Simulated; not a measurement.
**Competing defect configurations in β-Ga2O3, charge 0**

Calculated with an electronic-structure code (density functional theory, PAW, plane waves); no spin–orbit coupling unless a column names it. Supercell Ga48O73, charge 0, a = 12.277 Å, b = 9.142 Å, c = 11.621 Å, α = 90.00°, β = 103.72°, γ = 90.00°, the single k point (¼, ¼, ¼) without its symmetry partners. All starts hold the same atoms, so total energies compare directly. Each was relaxed with PBEsol in a fixed cell; other functionals are single points on PBEsol atoms.

Starts (places in fractions of the cell):
- start 1: O started in the widest void at (0.500, 0.546, 0.500)
- start 2: an added O started as a split pair with an O atom at (0.496, 0.333, 0.628)

Question: Which start is likely to end lowest, and by about how much?

Answer: PBEsol: start 1, by 0.66 eV over the next; HSE06: start 1, by 0.82 eV over the next.

```tsv
start	PBEsol energy above the lowest (eV)	HSE06 energy above the lowest (eV)	moment (μB; PBEsol, HSE06)	nearest atoms at the end (Å)
start 1	0.00	0.00	0 (no spin)	O 1.44, Ga 1.86, Ga 1.92, O 2.58
start 2	0.66	0.82	0 (no spin)	O 1.47, Ga 1.87, Ga 2.03, O 2.42
```

The functionals agree on the lowest. By HSE06 the Boltzmann weight of the second against the lowest is about 7e-05 at 1000 K, before site counts and vibrations. In start 1 an atom moved over 1.2 Å, so the end is another structure than the start's name says. All ends ran without spin; a pair of light atoms that share a site can have a triplet below.

Nearest atoms count from the first placed atom, else from the first vacant site. Each end is a point of small forces, not tested as a minimum, and a lower structure may exist that no start reached.

Wall-clock times with 121 atoms in the input: PBEsol relaxation (2 runs), 11 to 74 s each; HSE06 single point (2 runs), 55 s to 2.4 min each. They ran on one NVIDIA GB200 or H100 GPU, with 4 to 8 threads of AMD EPYC 7R13 or Arm Neoverse V2. The times give a sense of scale, and aren't a controlled comparison. The hosts were shared with other jobs. The program was a development build.
